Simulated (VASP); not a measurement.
A run of VASP 6.6.1 is set up as follows.

The input INCAR:

```
SYSTEM = VN
PREC = Accurate
ENCUT = 520
EDIFF = 1E-7
ISMEAR = 1
SIGMA = 0.1
LREAL = .FALSE.
LASPH = .TRUE.
NELM = 120
ALGO = Normal
ISIF = 2
LWAVE = .FALSE.
LCHARG = .FALSE.
LDIPOL = .TRUE.
IDIPOL = 3
DIPOL = 0.5 0.5 0.500
GGA = PE
IBRION = 2
NSW = 90
EDIFFG = -0.01
KPAR = 2
```

KPOINTS

```
Automatic mesh
0
G
  13 13 1
  0 0 0
```

The input POSCAR:

```
VN
1.0
    2.9124880100      0.0000000000      0.0000000000
    0.0000000000      2.9124880100      0.0000000000
    0.0000000000      0.0000000000     16.0594400000
V N
2 2
Direct
    0.0000000000      0.0000000000      0.4358807000
    0.5000000000      0.5000000000      0.5641193000
    0.5000000000      0.5000000000      0.4358807000
    0.0000000000      0.0000000000      0.5641193000
```

Potentials or basis: VASP PAW PBE potentials, release 64 (V_sv, N).

Launch:

```console
$ cat potpaw_PBE.64/V_sv/POTCAR potpaw_PBE.64/N/POTCAR > POTCAR
$ mpirun -np 2 vasp_std > vasp.out
```

What does it give for the energy gained by relaxing?

112.9 meV/atom.

Step by step:
```
step  energy change (eV)  largest force (eV/Å)  pressure (GPa)
   1              0.0000                2.2976           -6.30
   2             -0.3908                0.6486           -4.39
   3             -0.4197                0.6642           -3.65
   4             -0.4198                0.6696           -3.58
   5             -0.4498                0.1512           -4.46
   6             -0.4514                0.0339           -4.70
   7             -0.4514                0.0323           -4.72
   8             -0.4515                0.0096           -4.76
```

Caveat: the run has no spin polarisation.

Time and hardware: the PBE relaxation behind this (4 atoms in its input) took 6.4 min (wall time) on 2 MPI ranks of AMD EPYC 7R43 (Zen 3). The host was shared, so the time is rough.
